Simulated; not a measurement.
Computed with DFT PBE, scalar-relativistic, plane waves, PAW. All cells share a 420 eV cutoff and Γ-centred k meshes spaced at most about 0.3 Å⁻¹ (about 0.25 or finer for metals, 2π included). No spin polarisation.

These are static total energies at zero pressure.

Two relaxed structures of BiSbTe2S:

A.

```cif
data_structure
_symmetry_space_group_name_H-M 'P4/mmm'
_symmetry_Int_Tables_number 123
_cell_length_a 5.8043
_cell_length_b 5.8043
_cell_length_c 4.8679
_cell_angle_alpha 90.000
_cell_angle_beta 90.000
_cell_angle_gamma 90.000
_cell_volume 164.00
loop_
_atom_site_label
_atom_site_type_symbol
_atom_site_symmetry_multiplicity
_atom_site_Wyckoff_symbol
_atom_site_fract_x
_atom_site_fract_y
_atom_site_fract_z
_atom_site_occupancy
Sb1 Sb 1 d 0.50000 0.50000 0.50000 1
Bi1 Bi 1 a 0.00000 0.00000 0.00000 1
Te1 Te 2 e 0.50000 0.00000 0.50000 1
S1 S 1 c 0.50000 0.50000 0.00000 1
```

B.

```cif
data_structure
_symmetry_space_group_name_H-M 'P4/mmm'
_symmetry_Int_Tables_number 123
_cell_length_a 5.9423
_cell_length_b 5.9423
_cell_length_c 5.0219
_cell_angle_alpha 90.000
_cell_angle_beta 90.000
_cell_angle_gamma 90.000
_cell_volume 177.33
loop_
_atom_site_label
_atom_site_type_symbol
_atom_site_symmetry_multiplicity
_atom_site_Wyckoff_symbol
_atom_site_fract_x
_atom_site_fract_y
_atom_site_fract_z
_atom_site_occupancy
Sb1 Sb 1 d 0.50000 0.50000 0.50000 1
Bi1 Bi 1 a 0.00000 0.00000 0.00000 1
Te1 Te 2 f 0.00000 0.50000 0.00000 1
S1 S 1 b 0.00000 0.00000 0.50000 1
```

Problem. Which placement of the atoms is lower in energy, and by how much?

Solution. A is lower, by 226 meV/atom. The two share one framework of sites and differ in which element sits where. A has space group P4/mmm (No. 123), 32.8 Å³/atom and no gap on its mesh; B has space group P4/mmm (No. 123), 35.5 Å³/atom and no gap. Counting S or Te atoms around Bi and Sb (for each partner element, those within 1.25 times its shortest distance or 1.15 times the sum of covalent radii, where it is the nearest in units of that sum or under 1.3; the shortest distance is added where it is long for a bond), A has Bi 8 from 3.8 Å, Sb 6 and B has Bi 6, Sb 8 from 3.9 Å. The denser one is the lower, and pressure would at first widen the difference. Even the lower one lies +0.35 eV/atom against the reference forms of the elements (uncorrected), so neither is stable at this level. Both come from invented guesses. The lowest form computed isn't among them: it has space group P3m1 (No. 156), 30.6 Å³/atom and lies 286 meV/atom below the best shown.

Spin–orbit coupling, which can matter for Bi, Sb and Te, is left out. The zero gap of P4/mmm at 32.8 Å³/atom, P4/mmm at 35.5 Å³/atom may come from the functional, which often closes small gaps.
